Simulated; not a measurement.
# AsI3: the cost of one run

Computed with an electronic-structure code (DFT PBEsol, scalar-relativistic, plane waves, PAW, unless a step's input says otherwise).

## (1) The system as given

It takes space group R-3 (No. 148, trigonal). Conventional cell: a = 7.208 Å, b = 7.208 Å, c = 21.436 Å, α = 90.00°, β = 90.00°, γ = 120.00°. Around As (site symmetry 3) lie 3 I at 2.56 Å. I (site symmetry 1) is surrounded by 1 As at 2.56 Å.

As a file:

```xyz
8
Lattice="3.6040 2.0808 7.1453 -3.6040 2.0808 7.1453 0.0000 -4.1615 7.1453" Properties=species:S:1:pos:R:3 pbc="T T T"
As    0.0000    0.0000    4.2550
As    0.0000    0.0000   17.1809
I     1.3108   -2.0810    8.9074
I     1.1468    2.1757    8.9074
I    -2.4576   -0.0947    8.9074
I    -1.3108    2.0810   12.5286
I    -1.1468   -2.1757   12.5286
I     2.4576    0.0947   12.5286
```

The structure comes from the Crystallography Open Database.

(A quick probe on a coarse mesh, which set the mesh and smearing, is not shown.)

## (3) Rough relaxation on the coarse mesh

input.yaml reads:

```yaml
crystal:
  lattice:
    - [3.6039997596, 2.0807702313, 7.14533]
    - [-3.6039997596, 2.0807702313, 7.14533]
    - [0.0, -4.1615404627, 7.14533]
  atoms:
    - { symbol: As, position: [0.1985, 0.1985, 0.1985] }
    - { symbol: As, position: [0.8015, 0.8015, 0.8015] }
    - { symbol: I, position: [0.4307, 0.067, 0.7489] }
    - { symbol: I, position: [0.7489, 0.4307, 0.067] }
    - { symbol: I, position: [0.067, 0.7489, 0.4307] }
    - { symbol: I, position: [0.5693, 0.933, 0.2511] }
    - { symbol: I, position: [0.2511, 0.5693, 0.933] }
    - { symbol: I, position: [0.933, 0.2511, 0.5693] }
basis:
  ecutwfc: 420
kpoints:
  mp_grid: { grid: [3, 3, 3] }
hamiltonian:
  xc: pbesol
scf:
  occupations: { method: gaussian, width: 0.1 }
output:
  forces: true
  stress: true
  eigenvalues: true
relax:
  adjacent_minimum: "off"
  f_tol: 0.05
  max_steps: 80
  cell: { stress_tol: 0.5 }
```

Launch:

```
dft run input.yaml --threads 4 --pin off --max-ram 9216MiB --backend cpu --events-out ev --progress --plain --runs-dir out
```

**Question.** How long does this run take on 4 threads of an x86-64 CPU, shared host, and how much memory does it need?

About 11 s, with a peak of 1.1 GiB.
